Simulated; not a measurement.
**4 guesses for RbB2Ru and where they end**

Theory: DFT PBE, scalar-relativistic, plane waves, PAW. Settings: cutoff 420 eV, Γ-centred meshes spaced at most about 0.3 Å⁻¹, and about 0.25 Å⁻¹ or finer for metals (2π included), Gaussian smearing. No spin polarisation in the final relaxations.

Each guess was relaxed in cell and atoms at zero pressure, within the symmetry of its start. All energies are static (0 K, no zero-point motion). Coordination counts B atoms around Rb and Ru (those within 1.25 times the shortest such distance or 1.15 times the sum of covalent radii; a plus sign parts nearer from farther groups; the shortest distance is added where it is long for a bond).

```json
{"guess": "1", "made from": "TiAlPd2 type", "start group": "P4/mmm", "V start (Å³/atom)": "18.3", "end group": "P4/mmm", "V end (Å³/atom)": "14.8", "coordination at the end": "Rb 8, Ru 8", "gap on mesh (eV)": "0", "E over the lowest end (meV/atom)": "140"}
{"guess": "2", "made from": "In2SnPb type", "start group": "P4mm", "V start (Å³/atom)": "18.8", "end group": "?", "V end (Å³/atom)": "?", "coordination at the end": "?", "gap on mesh (eV)": "?", "E over the lowest end (meV/atom)": "?"}
{"guess": "3", "made from": "random cell", "start group": "P4/mmm", "V start (Å³/atom)": "20.5", "end group": "P4/mmm", "V end (Å³/atom)": "25.2", "coordination at the end": "Rb 8 from 3.7 Å, Ru 4", "gap on mesh (eV)": "0", "E over the lowest end (meV/atom)": "367"}
{"guess": "4", "made from": "random cell", "start group": "P6/mmm", "V start (Å³/atom)": "18.1", "end group": "P6/mmm", "V end (Å³/atom)": "18.7", "coordination at the end": "Rb 12 from 3.8 Å, Ru 6", "gap on mesh (eV)": "0", "E over the lowest end (meV/atom)": "0"}
```

Guess 2 as it starts:

```
CELL_PARAMETERS angstrom
2.86310 0.00000 0.00000
0.00000 2.86310 0.00000
0.00000 0.00000 9.18998
ATOMIC_POSITIONS crystal
Rb 0.00000 0.00000 0.00172
B 0.00000 0.00000 0.49868
B 0.50000 0.50000 0.74720
Ru 0.50000 0.50000 0.25241
```

Question: Fill in the missing row: what does this guess relax into, and where does it rank?

Answer: It ends in space group P4mm (No. 99), with a = 3.099 Å, c = 7.552 Å, 18.1 Å³/atom and no gap. It lies 254 meV/atom over the lowest end, above guess 1 and below guess 3. Counting B atoms around Rb and Ru, this end has Rb 5, Ru 1+4 and the lowest (guess 4) has Rb 12 from 3.8 Å, Ru 6.

```xyz
4
Lattice="3.0994 0.0000 0.0000 0.0000 3.0994 0.0000 0.0000 0.0000 7.5524" Properties=species:S:1:pos:R:3 pbc="T T T"
Rb    0.0000    0.0000    7.3734
B     0.0000    0.0000    3.1178
B     1.5497    1.5497    5.1209
Ru    1.5497    1.5497    3.2688
```

The zero of energy is the elements' standard structures at the same level; no fitted shifts are applied.

Question: Is the lowest end bound against the elements?

Answer: No: its formation energy is +0.55 eV/atom. A positive value: parting into the elements would lower its energy.

Cells relaxed within their symmetry can be saddle points. A lower structure may well exist outside this small set. Some types were kept out of the candidates beforehand, so the set may lack a known form.

Timing: 4 of the runs behind this (PBE cell relaxation; inputs of 4 atoms) took 22 s to 2.3 min of wall time each, on one thread of Arm Neoverse V2. Launch command: `dft run input.yaml --threads 1 --pin off --max-ram 2560MiB --backend cpu --events-out ev --progress --plain --runs-dir out`. The hosts were shared with other jobs. The program was a development build.
